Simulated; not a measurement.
**LuBi (rocksalt structure)**

Level of theory: DFT, PBE, scalar-relativistic, no spin polarisation; plane waves to 420 eV with PAW datasets, 10×10×10 k-mesh, Gaussian smearing of 0.05 eV. The datasets are the program's generated set soft_2.

```cif
data_structure
_symmetry_space_group_name_H-M 'P 1'
_symmetry_Int_Tables_number 1
_cell_length_a 4.4055
_cell_length_b 4.4055
_cell_length_c 4.4055
_cell_angle_alpha 60.000
_cell_angle_beta 60.000
_cell_angle_gamma 60.000
_cell_volume 60.46
loop_
_atom_site_label
_atom_site_type_symbol
_atom_site_fract_x
_atom_site_fract_y
_atom_site_fract_z
_atom_site_occupancy
Lu1 Lu 0.50000 0.50000 0.50000 1
Bi1 Bi 0.00000 0.00000 0.00000 1
```

The cell was built from a prototype; rock salt is the usual structure of such lanthanide and actinide compounds.

The geometry was relaxed with PBE and stays fixed; the gap of the first row includes a band path, the others are on their meshes. A negative pressure means that the level wants a smaller cell.

| level | k-mesh | gap (eV) | P (GPa) | f electrons (Löwdin) | rough cost (core-min) |
| --- | --- | --- | --- | --- | --- |
| PBE | 10×10×10 | metal | 0.1 | 14.00 | – |
| r²SCAN | 10×10×10, 500 eV | metal | -0.8 | 14.00 | 0.22 |
| PBE with spin–orbit coupling | 10×10×10 | metal | -0.3 | 14.00 | 0.6 |
| PBEsol | 10×10×10 | metal | -2.7 | 14.00 | 0.08 |

Task: What do the gap and the pressure become under LDA (10×10×10)?

Result: Gap zero (metallic), pressure -4.7 GPa; cost about 5 core-seconds.

**Why the levels differ.**

To first order a pressure P at this geometry moves the equilibrium volume by ΔV/V ≈ P/B0, with B0 = 55 GPa from PBE's equation of state: PBE with spin–orbit coupling −0.30/54.7 = −0.5 %, about 30.1 Å³/atom; r²SCAN −0.79/54.7 = −1.4 %, about 29.8 Å³/atom; PBEsol −2.70/54.7 = −4.9 %, about 28.7 Å³/atom; LDA −4.67/54.7 = −8.5 %, about 27.7 Å³/atom (from 30.23). These are estimates, not relaxations, and those over 6 % overshoot where the cell shrinks, since it stiffens.

The pressures rise from LDA over PBEsol to PBE. The gradient terms favour an uneven density and so weaken the binding; PBEsol's are smaller than PBE's, and LDA has none.

Pressures are a third of the stress tensor's trace; costs are rough, on shared cores (Arm Neoverse V2).
